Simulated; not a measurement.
Input

```yaml
crystal:
  lattice:
    - [-1.3925877705, 1.3925877705, 1.3925877705]
    - [1.3925877705, -1.3925877705, 1.3925877705]
    - [1.3925877705, 1.3925877705, -1.3925877705]
  atoms:
    - { symbol: Mn, position: [0.0, 0.0, 0.0] }
hamiltonian:
  xc: pbe
  pseudopotentials:
    kind: paw
    paw:
      Mn: "pseudopotentials/Mn.paw"
basis:
  ecutwfc: 420
  fft_grid_basis: typed
kpoints:
  mp_grid: { grid: [26, 26, 26], shift: [0, 0, 0] }
magnetization:
  spin_polarized: false
scf:
  occupations: { method: fermi_dirac, width: 0.1 }
```

and its output:

```
Engine: dft, x86_64-unknown-linux-gnu
Pseudopotentials: kind: paw
Pseudopotential: Mn, paw, valence charge 15, recommended cutoff 420 eV (normal) 
Functional definition: PBE
  parameter kappa = 0.804
  parameter beta = 0.06672455060314922
  exchange = pbe_x(kappa = kappa, mu = beta*pi^2/3)
  correlation = pbe_c(beta = beta)
Crystal: 1 atoms, lattice volume = 10.803 Å³
Basis set: ecut = 420 eV, 201 PW (Γ)
Bands: 12, of which v1, the nominal top of the filled ones, is band 8 counted from 1 (7 counted from 0)
Symmetry: 48 space group operations
Space group: Im-3m (ITA 229), of the structure as read, at distance tolerance 2.2e-5 Å
k-points: 511 of 17576
Non-local potential: Mn, projectors of the file, l = 0: 3, l = 1: 2, l = 2: 3, l = 3: 1
PAW form: soft (Blöchl's): semilocal exchange-correlation on the pseudo side does not see the compensation charge
PAW one-centre angular grid: Mn, 590 points (default); XC on 64 Gauss nodes
Initial density: superposition of atomic densities (neutral atoms: chi_scale 0, normalization atom), corrected by the library's trained network
Initial wavefunctions: pseudopotential atomic-orbital guess
Functional: x = pbe(κ = 0.804, μ = 0.2195149727645171), c = pbe(β = 0.06672455060314922)
SCF iter   1: F=—  HF=-3898.713730 eV  |F-HF|=—  |Δ(HF+E_count)|=         —  Δρ=3.59e-3  dr2=8.01e-4  ethr=1.77e-3  ⟨swp⟩=4.0  Hψ=29429  notcnv=0
SCF iter   2: F=—  HF=-3898.713777 eV  |F-HF|=—  |Δ(HF+E_count)|=   4.69e-5  Δρ=2.10e-3  dr2=2.62e-4  ethr=5.34e-6  ⟨swp⟩=2.4  Hψ=13604  notcnv=0
SCF iter   3: F=—  HF=-3898.713710 eV  |F-HF|=—  |Δ(HF+E_count)|=   6.68e-5  Δρ=7.85e-4  dr2=2.27e-5  ethr=1.75e-6  ⟨swp⟩=2.7  Hψ=9905  notcnv=0
SCF iter   4: F=—  HF=-3898.713735 eV  |F-HF|=—  |Δ(HF+E_count)|=   2.50e-5  Δρ=1.21e-4  dr2=5.83e-7  ethr=1.52e-7  ⟨swp⟩=2.0  Hψ=7280  notcnv=0
iter 5 did not close the SCF: its close was put off for the readings that it lacked (scf_convergence_deferred on its scf_iter line)
SCF iter   5: F=-3898.713736 eV  HF=-3898.713736 eV  |F-HF|=8.56e-9  |Δ(HF+E_count)|=   4.78e-7  Δρ=1.35e-5  dr2=4.07e-9  ethr=3.89e-9  ⟨swp⟩=2.3  Hψ=8048  notcnv=0
SCF iter   6: F=-3898.713736 eV  HF=-3898.713736 eV  |F-HF|=7.73e-12  |Δ(HF+E_count)|=   9.35e-9  Δρ=1.02e-6  dr2=3.67e-11  ethr=2.71e-11  ⟨swp⟩=1.1  Hψ=18157  notcnv=0
SCF 1 converged in 6 iterations: F = -3898.713736 eV  dr2 = 3.67e-11
SCF converged after 6 iterations
Free energy (F): -3898.713736 eV
Harris-Foulkes:  -3898.713736 eV  (|F-HF|=7.73e-12)
Internal energy: -3898.642918 eV  (E = F + TS)
E sigma→0 (E₀):  -3898.678327 eV
Entropy (-TS):   -0.070818 eV (-70.818 meV/atom)
Fermi energy:    20.552651 eV
--- Per-component energies (eV) ---
  E_band       = -159.218304
  E_kinetic    = 308.046493
  E_local      = -1566.241109  (includes V_loc(G=0)·N_el)
  E_nonlocal   = 236.498446
  E_hartree    = 651.635263
  E_xc         = -115.740343
  E_vxc        = -148.326489  (∫ρ·V_xc dr)
  E_paw        = -1296.130179  (= ΣΔE_a)
  E_vpaw       = -292.465918  (= ΣTr[D̂ρ^β])
  E_aug_tail   = -0.000008  (compensation charges beyond the density's cutoff)
  E_ewald      = -2116.711480
  E_smearing   = -0.070818  (= −TS)
  E_closure    = 0.000000  (closes the sum)
  Σ components = -3898.713736   (vs F -3898.713736, Δ=0.00e0)
```

Timing: the run behind this took 6.7 s on one thread (processor not recorded). The program was a development build.
